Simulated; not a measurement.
CrN: single point with r2SCAN+U

Crystal: CrN.

```
Cr N
1.0
     2.89625    0.00000    0.00000
    -1.44812    2.50822    0.00000
     0.00000    0.00000    2.82659
Cr N
1 1
Cartesian
  0.0000 0.0000 0.0000
  1.4481 0.8361 1.4133
```

The cell comes from a database or a generator and needn't be the stable form of this composition.

```
Program             : unnamed code
Task                : single point
Functional          : r2SCAN
Potentials or basis : built-in PAW
Cutoff              : 500 eV (not typed: the program's choice for these potentials)
k mesh              : 7 × 7 × 7
Occupations         : gaussian, width 0.05 eV
Spin                : collinear spin, ferromagnetic start
Starting moments    : [3.0, 0.0] μB
Hubbard terms       : Cr d U = 2 eV
```

The pressure is -11.1 GPa, the band gap on the k mesh is none (metal or under the smearing width) and the net moment is 3.00 μB per cell. The absolute moment is 4.02 μB per cell. The site moments are Cr +2.97; N -0.49 μB.

Stress tensor (GPa, compression positive):
```
 -3.09   0.00   0.00
  0.00  -3.09   0.00
  0.00   0.00 -27.07
```

Levels at points of the mesh, in eV from the Fermi level:
Spin up:
| k point | band 7 | band 8 | band 9 | band 10 | band 11 | band 12 | band 13 | band 14 | band 15 |
| --- | --- | --- | --- | --- | --- | --- | --- | --- | --- |
| (0.00, 0.00, 0.00) | -4.29 | -4.29 | -1.25 | -0.48 | -0.48 | 1.81 | 1.81 | 4.08 | 14.53 |
Spin down:
```
           k point  band 5  band 6  band 7  band 8  band 9  band 10  band 11  band 12
(0.00, 0.00, 0.00)  -17.28   -2.27   -2.27   -2.01    0.97     3.83     3.83     4.82
```

Eigenvalues of the final occupation matrices:
```tsv
site	spin	trace	eigenvalues
site 1	1	4.02	0.59 0.59 0.92 0.92 0.98
site 1	2	0.56	0.07 0.08 0.08 0.17 0.17
```

Wall time 6.4 s on 2 threads of Arm Neoverse V1, with other jobs on the host, peak memory 0.37 GiB.

Caveat: the magnetic or orbital state may not be the lowest; a cell with one magnetic atom can't hold antiferromagnetic order, which such compounds often take; the PAW data sets come from PBE, with cores solved anew for the run's functional, which leaves a small shift of forces and pressure. The state reached can hang on the start; a lower one may exist.
